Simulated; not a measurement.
## Tb chain started as a zigzag, moments started antiparallel: one chain at several levels of theory

Wanted: the relaxed geometry and the open channels of the Tb chain started as a zigzag, moments started antiparallel, by several methods.

Calculated with an electronic-structure code; DFT PBE, plane waves, PAW; relaxation of a chain's period, in the first sound run; inputs show where later runs differ.

In doubt: warnings of the run leave room for a lower electronic state, so energies may not be the lowest and differences between runs may mislead; a part-filled 4f shell, where there is one, can sit in one of many states, so energies may not be the lowest and differences between runs may mislead; derivatives with an open 4f shell can jump between states, which bears on forces and vibrations.

### 1. The structure

The cell holds 2 atoms: 2 Tb. Its edges and angles: a = 9.000 Å, b = 7.500 Å, c = 6.509 Å, α = 90.0°, β = 90.0°, γ = 90.0°. Vacuum lies along a and b. The structure's axis is c.

### 2. The relaxed wire, level PBE, functional PBE

Band widths follow the bond lengths, so the chain is relaxed first. The atoms and the third cell vector are free; the box across stays fixed as vacuum. Moments are seeded so that a magnetic state can form if it lies lower. A Fermi-Dirac smearing is set since the result may be a metal. The pressure printed is a third of the stress's trace over the whole box, vacuum included; only the stress along the axis is relaxed.

input.yaml reads:

```yaml
crystal:
  lattice:
    - [9.0, 0.0, 0.0]
    - [0.0, 7.5, 0.0]
    - [0.0, 0.0, 6.5090896546]
  atoms:
    - { symbol: Tb, position: [0.403862657, 0.5, 0.0], spin: 6.0 }
    - { symbol: Tb, position: [0.596137343, 0.5, 0.5], spin: -6.0 }
magnetization:
  spin_polarized: true
kpoints:
  mp_grid: { grid: [1, 1, 13] }
scf:
  occupations: { method: fermi_dirac, width: 0.05 }
hamiltonian:
  xc: pbe
relax:
  cell: { fix: [a, b, alpha, beta, gamma] }
  max_steps: 60
```

On the command line:

```
$ dft run input.yaml --threads 4 --pin off --max-ram 8192MiB --backend cpu --events-out ev --progress --plain --runs-dir out
```

Numbers of over 12 decimals in the logs are rounded to 6 here.

Log:

```text
Engine: dft, aarch64-unknown-linux-gnu
Pseudopotentials: kind: paw
Pseudopotential: Tb, paw, valence charge 19, recommended cutoff 420 eV (normal), Tb.paw
Functional definition: PBE
  parameter kappa = 0.804
  parameter beta = 0.066725
  exchange = pbe_x(kappa = kappa, mu = beta*pi^2/3)
  correlation = pbe_c(beta = beta)
Crystal: 2 atoms, lattice volume = 439.364 Å³
Basis set: ecut = 420 eV, 8583 PW (Γ), exchange–correlation on 128×108×90 points (8 copies of the dense FFT grid, shifted against one another)
Bands: 30, of which v1, the nominal top of the filled ones, is band 19 counted from 1 (18 counted from 0)
Symmetry: 4 space group operations
Space group: Pmm2 (ITA 25), of the structure as read, at distance tolerance 7.6e-5 Å
Magnetic group: BNS 51.293 (UNI 391), of the structure as read, at distance tolerance 7.6e-5 Å
k-points: 7 of 13
Non-local potential: Tb, projectors of the file, l = 0: 3, l = 1: 2, l = 2: 2, l = 3: 3
PAW form: soft (Blöchl's): semilocal exchange-correlation on the pseudo side does not see the compensation charge
PAW one-centre angular grid: Tb, 590 points (default); XC on 64 Gauss nodes
Initial density: superposition of atomic densities (neutral atoms: chi_scale 0, normalization atom)
Starting moments: Σ|m| = 12 μB on 2 of 2 sites
Starting magnetic order: antiferromagnet; an inversion exchanges its spin sublattices: spin-degenerate at every k-point
Initial wavefunctions: pseudopotential atomic-orbital guess
Functional: x = pbe(κ = 0.804, μ = 0.219515), c = pbe(β = 0.066725)
SCF iter   1: F=—  HF=-19882.254614 eV  |F-HF|=—  |Δ(HF+E_count)|=         —  Δρ=7.22e-3 (↑7.22e-3 ↓7.22e-3)  dr2=2.40e0  dr2_m=5.08e-2  M=0.000 μB ∫|m|=11.813 μB  β_m=0.30  ethr=3.10e-3  ⟨swp⟩=7.1  Hψ=1781  notcnv=0
Mixer restart at iter 1: flushing history
preconditioner: auto → LDOS  [metal: Δε(μ)=0.023 eV  Ē_g=3.463 eV  σ=0.050 eV  W_gap=0.12  n_scr=38 (ndim 8)  ℏωp=8.3 eV  f_vac=0.561  D(μ)=46.89/eV (n_scr^D=634)]
spin=Collinear: LDOS preconditioning applied to the charge; magnetization (m = ρ↑ − ρ↓) channel mixes plain (no charge-response kernel on spin).
SCF iter   2: F=—  HF=-19882.019105 eV  |F-HF|=—  |Δ(HF+E_count)|=         —  Δρ=5.23e-3 (↑5.23e-3 ↓5.23e-3)  dr2=9.68e-1  dr2_m=4.00e-2  M=0.000 μB ∫|m|=11.808 μB  β_m=0.30  ethr=3.10e-3  ⟨swp⟩=3.0  Hψ=606  notcnv=0
Mixer restart at iter 2: flushing history
SCF iter   3: F=—  HF=-19882.032334 eV  |F-HF|=—  |Δ(HF+E_count)|=   1.32e-2  Δρ=4.08e-3 (↑4.08e-3 ↓4.08e-3)  dr2=4.29e-1  dr2_m=2.70e-2  M=0.001 μB ∫|m|=11.766 μB  β_m=0.61  ethr=2.55e-3  ⟨swp⟩=2.6  Hψ=462  notcnv=0
SCF iter   4: F=—  HF=-19882.262254 eV  |F-HF|=—  |Δ(HF+E_count)|=   2.30e-1  Δρ=2.11e-3 (↑2.11e-3 ↓2.10e-3)  dr2=2.02e-2  dr2_m=1.35e-2  M=0.002 μB ∫|m|=11.592 μB  β_m=0.64  ethr=1.13e-3  ⟨swp⟩=3.7  Hψ=735  notcnv=0
SCF iter   5: F=—  HF=-19882.520505 eV  |F-HF|=—  |Δ(HF+E_count)|=         —  Δρ=4.91e-3 (↑4.91e-3 ↓4.91e-3)  dr2=5.41e-2  dr2_m=5.00e-2  M=0.003 μB ∫|m|=11.527 μB  β_m=1.00  ethr=5.33e-5  ⟨swp⟩=3.6  Hψ=1010  notcnv=0
Mixer restart at iter 5: flushing history
SCF iter   6: F=—  HF=-19882.395366 eV  |F-HF|=—  |Δ(HF+E_count)|=   1.25e-1  Δρ=1.79e-3 (↑1.79e-3 ↓1.79e-3)  dr2=2.87e-2  dr2_m=6.93e-3  M=0.005 μB ∫|m|=11.421 μB  β_m=0.64  ethr=1.32e-4  ⟨swp⟩=3.3  Hψ=962  notcnv=0
SCF iter   7: F=—  HF=-19882.404714 eV  |F-HF|=—  |Δ(HF+E_count)|=   9.35e-3  Δρ=1.21e-3 (↑1.21e-3 ↓1.21e-3)  dr2=1.87e-2  dr2_m=3.43e-3  M=0.008 μB ∫|m|=11.381 μB  β_m=0.60  ethr=7.54e-5  ⟨swp⟩=3.0  Hψ=963  notcnv=0
SCF iter   8: F=—  HF=-19882.403762 eV  |F-HF|=—  |Δ(HF+E_count)|=   9.53e-4  Δρ=8.37e-4 (↑8.29e-4 ↓8.37e-4)  dr2=1.25e-3  dr2_m=2.60e-3  M=0.010 μB ∫|m|=11.358 μB  β_m=0.43  ethr=4.93e-5  ⟨swp⟩=2.8  Hψ=826  notcnv=0
SCF iter   9: F=—  HF=-19882.410033 eV  |F-HF|=—  |Δ(HF+E_count)|=   6.27e-3  Δρ=5.22e-4 (↑5.12e-4 ↓5.22e-4)  dr2=6.81e-4  dr2_m=9.61e-4  M=0.021 μB ∫|m|=11.301 μB  β_m=0.68  ethr=3.28e-6  ⟨swp⟩=2.0  Hψ=838  notcnv=0
SCF iter  10: F=—  HF=-19882.413643 eV  |F-HF|=—  |Δ(HF+E_count)|=   3.61e-3  Δρ=1.59e-4 (↑1.37e-4 ↓1.59e-4)  dr2=1.55e-4  dr2_m=4.75e-5  M=0.045 μB ∫|m|=11.232 μB  β_m=0.78  ethr=1.79e-6  ⟨swp⟩=3.0  Hψ=1063  notcnv=0
SCF iter  11: F=—  HF=-19882.413973 eV  |F-HF|=—  |Δ(HF+E_count)|=   3.30e-4  Δρ=1.37e-4 (↑1.20e-4 ↓1.37e-4)  dr2=8.03e-5  dr2_m=5.37e-5  M=0.076 μB ∫|m|=11.225 μB  β_m=0.89  ethr=4.09e-7  ⟨swp⟩=2.0  Hψ=911  notcnv=0
SCF iter  12: F=—  HF=-19882.414713 eV  |F-HF|=—  |Δ(HF+E_count)|=   7.40e-4  Δρ=2.13e-4 (↑2.02e-4 ↓2.13e-4)  dr2=1.70e-4  dr2_m=1.59e-4  M=0.149 μB ∫|m|=11.230 μB  β_m=0.89  ethr=2.11e-7  ⟨swp⟩=3.0  Hψ=866  notcnv=0
SCF iter  13: F=—  HF=-19882.415499 eV  |F-HF|=—  |Δ(HF+E_count)|=   7.86e-4  Δρ=2.84e-4 (↑2.78e-4 ↓2.84e-4)  dr2=3.12e-4  dr2_m=2.92e-4  M=0.206 μB ∫|m|=11.241 μB  β_m=0.95  ethr=2.11e-7  ⟨swp⟩=2.3  Hψ=672  notcnv=0
SCF iter  14: F=—  HF=-19882.414006 eV  |F-HF|=—  |Δ(HF+E_count)|=   1.49e-3  Δρ=8.51e-5 (↑8.20e-5 ↓8.51e-5)  dr2=2.16e-5  dr2_m=2.57e-5  M=0.053 μB ∫|m|=11.220 μB  β_m=0.97  ethr=2.11e-7  ⟨swp⟩=3.3  Hψ=886  notcnv=0
SCF iter  15: F=—  HF=-19882.413991 eV  |F-HF|=—  |Δ(HF+E_count)|=   1.57e-5  Δρ=4.99e-5 (↑4.66e-5 ↓4.99e-5)  dr2=1.26e-5  dr2_m=7.41e-6  M=0.026 μB ∫|m|=11.217 μB  β_m=0.99  ethr=5.69e-8  ⟨swp⟩=3.0  Hψ=796  notcnv=0
SCF iter  16: F=—  HF=-19882.413998 eV  |F-HF|=—  |Δ(HF+E_count)|=   7.47e-6  Δρ=3.22e-5 (↑2.45e-5 ↓3.22e-5)  dr2=6.42e-6  dr2_m=2.25e-6  M=0.010 μB ∫|m|=11.216 μB  β_m=0.98  ethr=3.32e-8  ⟨swp⟩=2.9  Hψ=817  notcnv=0
SCF iter  17: F=—  HF=-19882.957532 eV  |F-HF|=—  |Δ(HF+E_count)|=         —  Δρ=8.21e-3 (↑8.21e-3 ↓8.21e-3)  dr2=1.07e-1  dr2_m=1.34e-1  M=-0.011 μB ∫|m|=11.243 μB  β_m=1.00  ethr=1.69e-8  ⟨swp⟩=3.0  Hψ=820  notcnv=0
Mixer restart at iter 17: flushing history
SCF iter  18: F=—  HF=-19882.373504 eV  |F-HF|=—  |Δ(HF+E_count)|=   5.84e-1  Δρ=1.03e-3 (↑1.01e-3 ↓1.03e-3)  dr2=5.17e-3  dr2_m=2.44e-3  M=-0.021 μB ∫|m|=11.306 μB  β_m=0.98  ethr=1.32e-4  ⟨swp⟩=3.7  Hψ=1074  notcnv=0
SCF iter  19: F=—  HF=-19882.382249 eV  |F-HF|=—  |Δ(HF+E_count)|=   8.74e-3  Δρ=6.44e-4 (↑6.37e-4 ↓6.44e-4)  dr2=1.46e-3  dr2_m=9.31e-4  M=-0.038 μB ∫|m|=11.359 μB  β_m=0.99  ethr=1.36e-5  ⟨swp⟩=2.4  Hψ=966  notcnv=0
SCF iter  20: F=—  HF=-19882.386713 eV  |F-HF|=—  |Δ(HF+E_count)|=   4.46e-3  Δρ=5.33e-4 (↑4.56e-4 ↓5.33e-4)  dr2=1.65e-3  dr2_m=6.00e-4  M=-0.065 μB ∫|m|=11.404 μB  β_m=1.00  ethr=3.85e-6  ⟨swp⟩=2.1  Hψ=841  notcnv=0
[...]
relax step  13: F+E_penalty+E_count = -19883.59226794 eV  Δ(F+E_penalty+E_count) = +9.520e-2 eV  max|allowed force component| = 7.000e-1 eV/Å  Δτ_max = 0.1973 Å  P = +0.531 GPa  Ω = 235.229 Å³  energy of the carried Pulay correction = +2.230e-2 eV  fix = [a, b, alpha, beta, gamma]  (44 SCF iters, rejected (line search))
relax step  14: F+E_penalty+E_count = -19883.69971342 eV  Δ(F+E_penalty+E_count) = -1.225e-2 eV  max|allowed force component| = 1.260e-2 eV/Å  Δτ_max = 0.0147 Å  P = +0.017 GPa  Ω = 233.761 Å³  energy of the carried Pulay correction = +2.250e-2 eV  fix = [a, b, alpha, beta, gamma]  reactions: a +0.380, b -0.324 GPa  (31 SCF iters, accepted)
relax step  15: F+E_penalty+E_count = -19883.69976404 eV  Δ(F+E_penalty+E_count) = -5.061e-5 eV  max|allowed force component| = 5.822e-3 eV/Å  Δτ_max = 0.0027 Å  P = +0.024 GPa  Ω = 233.757 Å³  energy of the carried Pulay correction = +2.250e-2 eV  fix = [a, b, alpha, beta, gamma]  reactions: a +0.397, b -0.323 GPa  (20 SCF iters, accepted)
relax step  16: F+E_penalty+E_count = -19883.75475481 eV  Δ(F+E_penalty+E_count) = -5.499e-2 eV  max|allowed force component| = 1.405e-1 eV/Å  Δτ_max = 0.0000 Å  P = -0.096 GPa  Ω = 233.757 Å³  fix = [a, b, alpha, beta, gamma]  reactions: a +0.234, b -0.382 GPa  stress off target by 1.39e-1 GPa on what of the cell is left free  SCF on the basis re-selected at this cell (its energy is not comparable with the rows above)  (22 SCF iters)
relax step  17: F+E_penalty+E_count = -19883.76305255 eV  Δ(F+E_penalty+E_count) = -8.298e-3 eV  max|allowed force component| = 7.213e-3 eV/Å  Δτ_max = 0.0550 Å  P = +0.065 GPa  Ω = 232.994 Å³  energy of the carried Pulay correction = +7.969e-5 eV  fix = [a, b, alpha, beta, gamma]  reactions: a +0.591, b -0.365 GPa  (19 SCF iters, accepted)
iter 1 solved again at ethr=1.61e-7 eV; its pass at ethr=3.10e-3 eV (dr2=6.12e-5 eV) is discarded
SCF iter   1: F=—  HF=-19883.762986 eV  |F-HF|=—  |Δ(HF+E_count)|=         —  Δρ=2.18e-6 (↑2.18e-6 ↓2.18e-6)  dr2=1.65e-8  dr2_m=8.33e-9  M=-0.000 μB ∫|m|=12.684 μB  β_m=0.65  ethr=1.61e-7  ⟨swp⟩=4.2  Hψ=3135  notcnv=0
eigensolver tolerance schedule: the retry pair's looser diagonalisation over-reported the residual by 3712.08 of it (diagonalisation noise at 0.24 of the residual, at the tolerance the schedule requests for it); recorded, not acted on — ethr = c·dr2/N_el stays at c = 1.0e-1
preconditioner: auto → LDOS  [metal: Δε(μ)=0.039 eV  Ē_g=3.436 eV  σ=0.050 eV  W_gap=0.19  n_scr=30 (ndim 8)  ℏωp=11.4 eV  f_vac=0.518  D(μ)=10.35/eV (n_scr^D=88)]
spin=Collinear: LDOS preconditioning applied to the charge; magnetization (m = ρ↑ − ρ↓) channel mixes plain (no charge-response kernel on spin).
SCF iter   2: F=—  HF=-19883.762968 eV  |F-HF|=—  |Δ(HF+E_count)|=   1.76e-5  Δρ=2.55e-6 (↑2.55e-6 ↓2.53e-6)  dr2=5.28e-8  dr2_m=1.81e-9  M=-0.000 μB ∫|m|=12.684 μB  β_m=0.30  ethr=4.34e-11  ⟨swp⟩=4.3  Hψ=1104  notcnv=0
SCF iter   3: F=—  HF=-19883.762968 eV  |F-HF|=—  |Δ(HF+E_count)|=   1.35e-8  Δρ=1.66e-6 (↑1.66e-6 ↓1.65e-6)  dr2=1.68e-8  dr2_m=1.77e-9  M=-0.000 μB ∫|m|=12.684 μB  β_m=0.65  ethr=4.34e-11  ⟨swp⟩=2.1  Hψ=632  notcnv=0
SCF iter   4: F=—  HF=-19883.762968 eV  |F-HF|=—  |Δ(HF+E_count)|=   6.74e-9  Δρ=5.92e-7 (↑5.92e-7 ↓5.33e-7)  dr2=1.75e-9  dr2_m=4.77e-10  M=0.000 μB ∫|m|=12.684 μB  β_m=0.64  ethr=4.34e-11  ⟨swp⟩=2.0  Hψ=634  notcnv=0
SCF iter   5: F=—  HF=-19883.762968 eV  |F-HF|=—  |Δ(HF+E_count)|=  3.93e-10  Δρ=2.38e-7 (↑2.34e-7 ↓2.38e-7)  dr2=7.30e-10  dr2_m=3.85e-11  M=0.000 μB ∫|m|=12.684 μB  β_m=0.67  ethr=4.61e-12  ⟨swp⟩=2.2  Hψ=521  notcnv=0
SCF iter   6: F=—  HF=-19883.762968 eV  |F-HF|=—  |Δ(HF+E_count)|=  2.40e-10  Δρ=1.55e-7 (↑1.53e-7 ↓1.55e-7)  dr2=2.91e-10  dr2_m=1.39e-11  M=0.000 μB ∫|m|=12.684 μB  β_m=0.40  ethr=1.92e-12  ⟨swp⟩=2.1  Hψ=478  notcnv=0
SCF iter   7: F=—  HF=-19883.762968 eV  |F-HF|=—  |Δ(HF+E_count)|=  3.64e-12  Δρ=7.40e-8 (↑7.29e-8 ↓7.40e-8)  dr2=7.35e-11  dr2_m=5.63e-12  M=-0.000 μB ∫|m|=12.684 μB  β_m=0.38  ethr=1.00e-12  ⟨swp⟩=1.4  Hψ=437  notcnv=0
SCF iter   8: F=—  HF=-19883.762968 eV  |F-HF|=—  |Δ(HF+E_count)|=  2.91e-11  Δρ=1.16e-7 (↑1.09e-7 ↓1.16e-7)  dr2=1.77e-10  dr2_m=8.62e-12  M=-0.000 μB ∫|m|=12.684 μB  β_m=0.32  ethr=1.00e-12  ⟨swp⟩=2.0  Hψ=714  notcnv=0
SCF iter   9: F=—  HF=-19883.762968 eV  |F-HF|=—  |Δ(HF+E_count)|=  1.06e-10  Δρ=7.37e-8 (↑6.97e-8 ↓7.37e-8)  dr2=7.26e-11  dr2_m=3.47e-12  M=-0.000 μB ∫|m|=12.684 μB  β_m=0.19  ethr=1.00e-12  ⟨swp⟩=1.4  Hψ=426  notcnv=0
SCF iter  10: F=—  HF=-19883.762968 eV  |F-HF|=—  |Δ(HF+E_count)|=  5.46e-11  Δρ=1.66e-8 (↑1.58e-8 ↓1.66e-8)  dr2=2.91e-12  dr2_m=3.33e-13  M=-0.000 μB ∫|m|=12.684 μB  β_m=0.44  ethr=1.00e-12  ⟨swp⟩=2.0  Hψ=443  notcnv=0
SCF iter  11: F=-19883.762968 eV  HF=-19883.762968 eV  |F-HF|=1.46e-11  |Δ(HF+E_count)|=  3.64e-12  Δρ=8.81e-8 (↑4.36e-8 ↓8.81e-8)  dr2=1.63e-11  dr2_m=5.96e-12  M=0.000 μB ∫|m|=12.684 μB  ethr=1.00e-12  ⟨swp⟩=5.4  Hψ=1769  notcnv=0
SCF 18 converged in 11 iterations: F = -19883.762968 eV  dr2 = 1.63e-11
relax step  18: F+E_penalty+E_count = -19883.76296844 eV  Δ(F+E_penalty+E_count) = +8.411e-5 eV  max|allowed force component| = 7.196e-3 eV/Å  Δτ_max = 0.0000 Å  P = +0.064 GPa  Ω = 232.994 Å³  fix = [a, b, alpha, beta, gamma]  reactions: a +0.591, b -0.365 GPa  stress off target by 3.30e-2 GPa on what of the cell is left free  SCF on the basis re-selected at this cell (its energy is not comparable with the rows above)  (11 SCF iters)
basis re-selected at this cell: Δ(F+E_penalty+E_count) = +8.411e-5 eV, ΔP = -0.000 GPa vs the last step (what re-selecting the basis moved, of the pressure what is left beyond the Pulay correction that the steps carried, after the strain that the cell walked since its last selection, with what the two solves' SCF thresholds leave and, on support functions, any second-order correction that the steps lacked; it is no m [...]
SCF converged after 11 iterations
Magnetization: 0.0000 μB (19.0000 up, 19.0000 down)
Absolute magnetization: 12.6830 μB (∫|ρ↑−ρ↓|, with the PAW one-centre terms)
Spin contamination: 6.1086 ħ² per cell (⟨S²⟩ above its minimum at these occupations)
Per-site moments (μB) at R_I (Å): [(5.927624, 1.403590), (-5.927623, 1.403590)]
Free energy (F): -19883.762968 eV
Harris-Foulkes:  -19883.762968 eV  (|F-HF|=1.46e-11)
Internal energy: -19883.674251 eV  (E = F + TS)
E sigma→0 (E₀):  -19883.718610 eV
Entropy (-TS):   -0.088717 eV (-44.359 meV/atom)
Fermi energy:    1.910614 eV
--- Per-component energies (eV) ---
  E_band       = -434.012015
  E_kinetic    = 692.670137
  E_local      = -10778.240263  (includes V_loc(G=0)·N_el)
  E_nonlocal   = 1359.033361
  E_hartree    = 4639.902622
  E_xc         = -369.249702
  E_vxc        = -397.877038  (∫ρ·V_xc dr)
  E_paw        = -13447.685155  (= ΣΔE_a)
  E_vpaw       = -589.403848  (= ΣTr[D̂ρ^β])
  E_aug_tail   = -0.000010  (compensation charges beyond the density's cutoff)
  E_ewald      = -1980.105240
  E_smearing   = -0.088717  (= −TS)
  E_closure    = 0.000000  (closes the sum)
  Σ components = -19883.762968   (vs F -19883.762968, Δ=0.00e0)
--- Forces (eV/Å), atoms counted from 1 ---
  atom   1  Tb    -0.00719560     0.00000000    -0.00000000
  atom   2  Tb     0.00719602    -0.00000000     0.00000000
  max |Σ_I F_I| component: 4.17e-7 eV/Å
--- Stress (GPa, compression-positive) ---
        0.591155      -0.000000       0.000000
       -0.000000      -0.365488      -0.000000
        0.000000      -0.000000      -0.033017
  P = ⅓ Tr σ = 0.0642 GPa (0.642 kbar)
--- Relaxed structure (16 steps of the walk, 15 accepted, 2 SCFs on fresh bases) ---
  F+E_penalty+E_count = -19883.76296844 eV   max|allowed force component| = 7.196e-3 eV/Å   (the final SCF, on the basis selected at the relaxed cell)
  cell:  # Å, volume = 232.9940 Å³
    - [9.0, 0, 0]
    - [0, 7.5, 0]
    - [0, 0, 3.451763]
  atoms:
    - { symbol: Tb, position: [0.337086, 0.5, 0.0] }
    - { symbol: Tb, position: [0.662914, 0.5, 0.500000] }
```

Run time: 8.6 min. Hardware: 4 threads of Arm Neoverse N1, shared host; peak memory 0.81 GiB; 29 min of CPU time.

The steps of the relaxation:

```csv
step,energy less that of the first step (eV),largest force component (eV/Å),pressure (GPa),volume (Å³)
1,0.0000,0.2970,-0.13,439.36
2,-0.0559,0.2352,-0.19,433.39
3,-0.1294,0.0112,-0.32,419.78
4,-0.1983,0.0585,-0.40,397.81
5,-0.2687,0.1942,-0.53,376.37
6,-0.3972,0.1672,-0.57,354.99
7,-0.5482,0.1515,-0.60,333.43
8,-0.7152,0.1550,-0.61,311.98
9,-0.8964,0.1335,-0.58,290.59
10,-1.0827,0.0905,-0.51,269.40
11,-1.2436,0.0207,-0.27,247.88
12,-1.2734,0.0234,0.20,226.58
13,-1.1782,0.7000,0.53,235.23
14,-1.2857,0.0126,0.02,233.76
15,-1.2857,0.0058,0.02,233.76
16*,-1.3407,0.1405,-0.10,233.76
17,-1.3490,0.0072,0.06,232.99
18*,-1.3489,0.0072,0.06,232.99
```

Relaxation steps marked * repeat the geometry before them on a plane-wave basis chosen anew for their cell, so energy and pressure can jump there. Relaxation step 13 was tried and not accepted.

Forces are held to the 4 operations that the run works with; a distortion that breaks them can't arise in this run.

```csv
cell as run,before,after,change
c (Å),6.509,3.452,-47.0 %
```

The atoms that moved most (Å, along periodic axes as changes of fractional coordinates times the final cell, across vacuum about the mean position):

```csv
atom,dx,dy,dz,length
Tb1,-0.601,0.000,0.000,0.601
Tb2,0.601,0.000,0.000,0.601
```

The relaxed structure:

```xyz
2
Lattice="9.0000 0.0000 0.0000 0.0000 7.5000 0.0000 0.0000 0.0000 3.4518" Properties=species:S:1:pos:R:3
Tb    3.0338    3.7500    0.0000
Tb    5.9662    3.7500    1.7259
```

This step gave:

```yaml
energy_at_zero_smearing: -19883.7186 eV
absolute_moment: 12.68 μB
cell_length_along_the_wire: 3.452 Å
```

Site moment by atom:

```csv
atom,site moment (μB)
Tb1,5.93
Tb2,-5.93
```

The cell's length comes to 3.452 Å with an absolute moment of 12.68 μB a cell. That is -47 % against the start, more than a small adjustment.

(Part 1 of 4 ends here.)

[Logs are printed without paths, hosts, clocks, repeated set-up lines and the standing remarks that a program may print on its own settings, such as how far it seeks lower states.]

[Hosts, paths, dates, database ids (printed as entryN), source tags and the programs' standing remarks are cut or masked in the printed files.]
